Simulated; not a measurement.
TiTe:

```
Ti Te
1.0
     0.00000    3.05007    3.05007
     3.05007    0.00000    3.05007
     3.05007    3.05007    0.00000
Ti Te
1 1
Direct
  0.50000 0.50000 0.50000
  0.00000 0.00000 0.00000
```

The cell comes from a database or a generator and needn't be the stable form of this composition.

| Item | Value |
| --- | --- |
| Program | unnamed code |
| Task | relaxation of cell and atoms |
| Functional | HF |
| Potentials or basis | built-in PAW |
| Cutoff | 420 eV (not typed: the program's choice for these potentials) |
| k mesh | 4 × 4 × 4 |
| Occupations | fermi-dirac, width 0.05 eV |
| Spin | no spin polarisation |

At the start: volume 28.37 Å³/atom.

How do energy, volume and symmetry change on relaxing?

It ends after 8 steps and the volume is 23.26 Å³/atom (-18.0 %); space group Fm-3m (No. 225, to 0.05 Å).

Step by step:
```
step  energy change (eV)  largest force (eV/Å)  volume (Å³)
   1              0.0000                0.0000        56.75
   2             -0.3979                0.0000        48.85
   3             -0.4231                0.0000        45.63
   4             -0.4275                0.0000        46.66
   5             -0.4276                0.0000        46.58
   6             -0.4202                0.0000        46.58
   7             -0.4203                0.0000        46.52
   8             -0.4203                0.0000        46.52
```

Final structure:
```
Ti Te
1.0
     0.00000    2.85461    2.85461
     2.85461    0.00000    2.85461
     2.85461    2.85461    0.00000
Ti Te
1 1
Direct
  0.50000 0.50000 0.50000
  0.00000 0.00000 0.00000
```

Caveat: the k mesh is coarse (spacing up to 0.45 Å⁻¹), so the values aren't converged, least of all with exact exchange; the volume moved by over 15 %; the plane-wave basis is chosen anew once the cell has moved, so the energies of steps on either side of that aren't comparable; the PAW data sets come from PBE, with cores solved anew for the run's functional, which leaves a small shift of forces and pressure.

Run time: the HF cell relaxation behind this (2 atoms in its input) took 1.8 min of wall time on 2 threads of Arm Neoverse V1, with a peak memory of 0.81 GiB. The command was `dft run input.yaml --threads 2 --pin off --max-ram 5632MiB --backend cpu --events-out ev --progress --plain --runs-dir out`. The host was shared, so the time is rough. The program was a development build.
